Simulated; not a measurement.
input.yaml

```yaml
crystal:
  lattice:
    - [0.0, 1.8409530801, 1.8409530801]
    - [1.8409530801, 0.0, 1.8409530801]
    - [1.8409530801, 1.8409530801, 0.0]
  atoms:
    - { symbol: C, position: [0.5, 0.5, 0.5] }
    - { symbol: C, position: [0.75, 0.75, 0.75] }
hamiltonian:
  xc: rpbe
  pseudopotentials:
    kind: paw
    paw:
      C: "pseudopotentials/C.paw"
basis:
  ecutwfc: 420
  fft_grid_basis: typed
kpoints:
  mp_grid: { grid: [13, 13, 13], shift: [0, 0, 0] }
magnetization:
  spin_polarized: false
scf:
  occupations: { method: fermi_dirac, width: 0.05 }
  lower_state_search: "off"
output:
  stress: true
```

Output

```
Engine: dft, aarch64-unknown-linux-gnu
Pseudopotentials: kind: paw
Pseudopotential: C, paw, valence charge 4, recommended cutoff 420 eV (normal) 
Functional definition: RPBE
  parameter kappa = 0.804
  parameter beta = 0.06672455060314922
  exchange = rpbe_x(kappa = kappa, mu = beta*pi^2/3)
  correlation = pbe_c(beta = beta)
Crystal: 2 atoms, lattice volume = 12.478 Å³
Basis set: ecut = 420 eV, 259 PW (Γ)
Bands: 8, of which v1, the nominal top of the filled ones, is band 4 counted from 1 (3 counted from 0)
Symmetry: 48 space group operations
Space group: Fd-3m (ITA 227), of the structure as read, at distance tolerance 2.3e-5 Å
k-points: 84 of 2197
Non-local potential: C, projectors of the file, l = 0: 2, l = 1: 2, l = 2: 1
PAW form: soft (Blöchl's): semilocal exchange-correlation on the pseudo side does not see the compensation charge
PAW frozen core: C, regenerated for the run's functional, and the local potential with it (the file was generated under x = pbe(κ = 0.804, μ = 0.2195149727645171), c = pbe(β = 0.06672455060314922))
PAW one-centre angular grid: C, 110 points (default); XC on 64 Gauss nodes
Initial density: superposition of atomic densities (neutral atoms: chi_scale 0, normalization atom), corrected by the library's trained network
Initial wavefunctions: pseudopotential atomic-orbital guess
Functional: x = rpbe, c = pbe(β = 0.06672455060314922)
SCF iter   1: F=—  HF=-504.013855 eV  |F-HF|=—  |Δ(HF+E_count)|=         —  Δρ=4.33e-3  dr2=7.92e-4  ethr=1.77e-3  ⟨swp⟩=4.7  Hψ=4310  notcnv=0
SCF iter   2: F=—  HF=-504.013943 eV  |F-HF|=—  |Δ(HF+E_count)|=   8.80e-5  Δρ=2.23e-3  dr2=2.32e-4  ethr=9.90e-6  ⟨swp⟩=1.1  Hψ=1379  notcnv=0
SCF iter   3: F=—  HF=-504.014000 eV  |F-HF|=—  |Δ(HF+E_count)|=   5.70e-5  Δρ=1.75e-4  dr2=1.66e-6  ethr=2.90e-6  ⟨swp⟩=1.0  Hψ=672  notcnv=0
SCF iter   4: F=—  HF=-504.013999 eV  |F-HF|=—  |Δ(HF+E_count)|=   6.11e-7  Δρ=5.15e-5  dr2=1.05e-7  ethr=2.08e-8  ⟨swp⟩=1.9  Hψ=830  notcnv=0
iter 5 did not close the SCF: its close was put off for the readings that it lacked (scf_convergence_deferred on its scf_iter line)
SCF iter   5: F=-504.013999 eV  HF=-504.013999 eV  |F-HF|=1.37e-9  |Δ(HF+E_count)|=   2.42e-8  Δρ=8.13e-6  dr2=6.37e-9  ethr=1.31e-9  ⟨swp⟩=2.4  Hψ=964  notcnv=0
SCF iter   6: F=-504.013999 eV  HF=-504.013999 eV  |F-HF|=5.34e-11  |Δ(HF+E_count)|=  6.78e-10  Δρ=1.26e-6  dr2=1.47e-10  ethr=7.96e-11  ⟨swp⟩=1.1  Hψ=2016  notcnv=0
SCF 1 converged in 6 iterations: F = -504.013999 eV  dr2 = 1.47e-10
SCF converged after 6 iterations
Free energy (F): -504.013999 eV
Harris-Foulkes:  -504.013999 eV  (|F-HF|=5.34e-11)
Internal energy: -504.013999 eV  (E = F + TS)
E sigma→0 (E₀):  -504.013999 eV
Fermi energy:    13.733867 eV
--- Per-component energies (eV) ---
  E_band       = 26.640465
  E_kinetic    = 178.087456
  E_local      = -128.089818  (includes V_loc(G=0)·N_el)
  E_nonlocal   = 51.134104
  E_hartree    = 28.103106
  E_xc         = -95.984305
  E_vxc        = -118.917921  (∫ρ·V_xc dr)
  E_paw        = -200.157437  (= ΣΔE_a)
  E_vpaw       = -11.779479  (= ΣTr[D̂ρ^β])
  E_aug_tail   = 0.000021  (compensation charges beyond the density's cutoff)
  E_ewald      = -337.077497
  E_core_change = -0.029629  (= ΣΔE_core)
  E_smearing   = -0.000000  (= −TS)
  E_closure    = -0.000000  (closes the sum)
  Σ components = -504.013999   (vs F -504.013999, Δ=0.00e0)
--- Stress (GPa, compression-positive) ---
      -27.853107      -0.000000      -0.000000
       -0.000000     -27.853107      -0.000000
       -0.000000       0.000000     -27.853107
  P = ⅓ Tr σ = -27.8531 GPa (-278.531 kbar)
```

Cost: the RPBE equation of state behind this (2 atoms in its input) took 0.45 s of wall time on 2 threads of Arm Neoverse V1. The host was shared with other jobs. The program was a development build.
